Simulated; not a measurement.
Method: DFT PBE, scalar-relativistic, plane waves, PAW. Settings: cutoff 420 eV, Γ-centred meshes spaced at most about 0.3 Å⁻¹, and about 0.25 Å⁻¹ or finer for metals (2π included), Gaussian smearing. No spin polarisation.

Each guess is relaxed in cell and atoms at zero pressure, on a coarse mesh first where it starts far from rest and then on a converged one. The steps can't lower the symmetry of the start, but it can rise. Energies are static (0 K, no zero-point motion).

Two unrelaxed guesses for Si4F:

Guess 1.

```
Si F
1.0
    -2.58894    2.58894    2.58894
     2.58894   -2.58894    2.58894
     2.58894    2.58894   -2.58894
Si F
4 1
Cartesian
  1.2945 1.2945 1.2945
  -1.2945 1.2945 1.2945
  1.2945 1.2945 -1.2945
  1.2945 -1.2945 1.2945
  0.0000 0.0000 0.0000
```

Guess 2.

```
Si F
1.0
     4.01421    0.00000    0.00000
    -2.00711    3.47641    0.00000
     0.00000    0.00000    6.18350
Si F
4 1
Direct
  0.50000 0.00000 0.04141
  0.00000 0.50000 0.04141
  0.50000 0.50000 0.04141
  0.00000 0.00000 0.95247
  0.00000 0.00000 0.54529
```

Question: Do they relax into the same structure? If not, which is lower?

Answer: No. Guess 2 ends lower, by 0.49 eV/atom. Guess 1: Im-3m at 13.9 Å³/atom → Im-3m at 16.6 Å³/atom; Guess 2: P6mm at 17.3 Å³/atom → P6mm at 24.2 Å³/atom. Counting Si atoms around F (those within 1.25 times the shortest such distance or 1.15 times the sum of covalent radii; the shortest distance is added where it is long for a bond), the end of guess 1 has F 8 from 2.4 Å and the end of guess 2 has F 1. The end of guess 2 holds Si–Si nets (shortest 2.45 Å); in the end of guess 1 the shortest Si–Si distance is 2.75 Å, near bonding range too. End of guess 1. Conventional cell: a = 5.495 Å. Si is surrounded by 2 F at 2.38 Å and 6 Si at 2.75 Å; F is surrounded by 8 Si at 2.38 Å (long contacts). End of guess 2. Conventional cell: a = 4.894 Å, c = 5.834 Å. Around Si on a site of symmetry 2mm lie 4 Si at 2.45 Å and 2 Si at 2.61 Å; Si on a site of symmetry 6mm has 1 F at 1.63 Å and 6 Si at 2.61 Å; F is surrounded by 1 Si at 1.63 Å.

Ends held by symmetry can be saddle points. Neither end is the lowest form computed: that has space group Pm (No. 6) and lies 242 meV/atom below the better end. No dispersion correction is applied, so the spacing and binding between layers, chains or molecules are poorly described (P6mm), and this can change margins and order among such cells. Some types were kept out of the candidates beforehand, so the set may lack a known form.
